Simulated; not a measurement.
# YbO: a self-trapped hole?

Computed with a plane-wave PAW code (scalar-relativistic, PAW set soft_2): PBE+U (Yb 5.5 eV), collinear spin, 420 eV cutoff, k-mesh 2×2×2 shifted by half a step.

The relaxed host crystal (Kohn–Sham gap 0.73 eV):

```
CELL_PARAMETERS angstrom
0.00000 2.45455 2.45455
2.45455 0.00000 2.45455
2.45455 2.45455 0.00000
ATOMIC_POSITIONS crystal
Yb 0.50000 0.50000 0.50000
O 0.00000 0.00000 0.00000
```

One electron is taken from a supercell of 32 atoms over a uniform background. One run starts the hole on one Yb atom with its shell distorted, the others start it spread over all Yb atoms.

```tsv
start	energy over the spread, relaxed state (eV)	moment on the Yb atom (μB)	largest moment elsewhere (μB)	mean distance to its nearest O (Å; 2.455 in the host)
on one atom, shell distorted	-0.03	0.06	0.06	2.454
spread, atoms relaxed	0.00	0.06	0.06	2.455
spread, atoms held	0.00	0.06	0.06	2.455
```

The hole doesn't stay on the atom: the run that started there ends spread out. The spread state kept the symmetry of its start, and its atoms didn't move.

Caveats: bands were filled unevenly over the k points at some point of the run; moments loosely converged; open f or d shells may hold a state above the lowest; the spread carrier fills a band of a small cell, which overstates trapping; the result hangs on the U chosen (Yb f shell); only this site and start were tried.

Run times: 7 of the runs behind this (1 unconverged or failed) lasted 0.59 s to 14 min of wall time each (median 6.3 s), on 8 threads of AMD EPYC 7R43 (Zen 3). Among them: PBE+U cell relaxation (2 atoms), 2.6 s; PBE+U relaxation (2 runs, 32 atoms), 18 s to 14 min each. The times give a sense of scale, and aren't a controlled comparison. The machines were shared, so the times are rough. The program was a development build.
